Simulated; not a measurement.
**Y2CdO4 under compression: one row to predict**

The cell was found from a structure generator's guess, not taken from experiment.

The calculation used an electronic-structure code, DFT PBE, scalar-relativistic, plane waves, PAW. Settings of the last relaxation (7-atom cell): 420 eV, 12×12×4 k points, Gaussian smearing of 0.02 eV, no spin polarisation.

```cif
data_structure
_symmetry_space_group_name_H-M 'P3m1'
_symmetry_Int_Tables_number 156
_cell_length_a 3.6749
_cell_length_b 3.6749
_cell_length_c 9.5927
_cell_angle_alpha 90.000
_cell_angle_beta 90.000
_cell_angle_gamma 120.000
_cell_volume 112.19
loop_
_atom_site_label
_atom_site_type_symbol
_atom_site_symmetry_multiplicity
_atom_site_Wyckoff_symbol
_atom_site_fract_x
_atom_site_fract_y
_atom_site_fract_z
_atom_site_occupancy
Y1 Y 1 c 0.66667 0.33333 0.37701 1
Y2 Y 1 b 0.33333 0.66667 0.02632 1
Cd1 Cd 1 a 0.00000 0.00000 0.71204 1
O1 O 1 b 0.33333 0.66667 0.78659 1
O2 O 1 b 0.33333 0.66667 0.26477 1
O3 O 1 a 0.00000 0.00000 0.47928 1
O4 O 1 a 0.00000 0.00000 0.02200 1
```

The cell was set to several volumes, with shape and atoms relaxed at each where symmetry leaves them free. Pressure is positive in compression, and energies count from the lowest row.

```csv
row,V (Å³/atom),P (GPa),ΔE (meV/atom),gap on mesh (eV)
1,14.104,19.50,104.8,2.16
2,14.585,?,?,?
3,15.066,8.23,23.4,2.07
4,15.546,3.79,5.5,2.01
5,16.027,0.00,0.0,1.95
6,16.508,-3.24,5.0,1.88
7,16.989,-5.99,18.9,1.81
8,17.630,-9.04,49.2,1.71
```

Question: Find B = −V·ΔP/ΔV from rows 4 and 6 and from rows 1 and 3, and from the two its slope B′ and its value B0 at zero pressure.

Answer: Rows 4 and 6 give −(15.546 + 16.508)/2 × (-3.24 − (3.79))/(16.508 − 15.546) = 117.1 GPa at a mean pressure of 0.27 GPa. Rows 1 and 3 give −(14.104 + 15.066)/2 × (8.23 − (19.50))/(15.066 − 14.104) = 170.9 GPa at a mean pressure of 13.87 GPa. So B′ = (170.9 − 117.1)/(13.87 − (0.27)) = 3.96 and B0 = 117.1 − 3.96 × (0.27) = 116.0 GPa. A third-order Birch–Murnaghan fit to all the energies gives B0 = 116.3 GPa and B′ = 4.2.

Question: Estimate the pressure and energy of row 2.

Answer: From row 5, V0 = 16.027 × (1 + (0.00)/116.0) = 16.027 Å³/atom. Murnaghan's form P = (B0/B′)·[(V0/V)^B′ − 1] gives (116.0/3.96) × [(16.027/14.585)^3.96 − 1] = 13.26 GPa; the computed pressure is 13.42 GPa, so the estimate is off by -0.16 GPa. The work of compression from row 3, with the mean of the two pressures, gives ΔE = 23.4 + (13.26 + 8.23)/2 × (15.066 − 14.585)/160.2 × 1000 = 55.7 meV/atom (1 eV/Å³ = 160.2 GPa); the computed value is 55.7 meV/atom.

Question: Fit the gap against pressure through the other rows and estimate it at the computed pressure of row 2.

Answer: Over the 7 rows the mean pressure is 1.8929 GPa and the mean gap is 1.941 eV. The sums of products of deviations are S_xx = 565.4 and S_xy = 8.659, so the slope is 8.659/565.4 = 0.01531 (r = 0.96, rms misfit 0.04 eV). At 13.42 GPa the line gives 1.941 + (0.01531) × (13.42 − 1.8929) = 2.12 eV. The computed value is 2.12 eV, so the line is off by 0.00 eV, no more than the largest miss among the fitted rows (0.06 eV). The rows follow a line poorly: the gap bends, or the lowest transition changes along the series.

Kohn–Sham gaps at this level usually fall short of measured ones. All volumes keep the k mesh of the relaxed cell. A later test with randomly moved atoms came back to the same energy, though modes that don't fit the test's cell weren't probed.

Wall-clock times with 7 atoms in the input, where recorded: PBE cell relaxation (2 runs), 1.7 to 6.3 min each; PBE fixed-volume relaxation (7 runs), 4.3 to 6.5 min each. They ran on one thread of Intel Xeon at 2.5 GHz (Skylake/Cascade Lake). Launch command: `dft run input.yaml --threads 1 --pin off --max-ram 2560MiB --backend cpu --events-out ev --progress --plain --runs-dir out`. The times give a sense of scale, and aren't a controlled comparison. The hosts were shared, and the program was a development build.
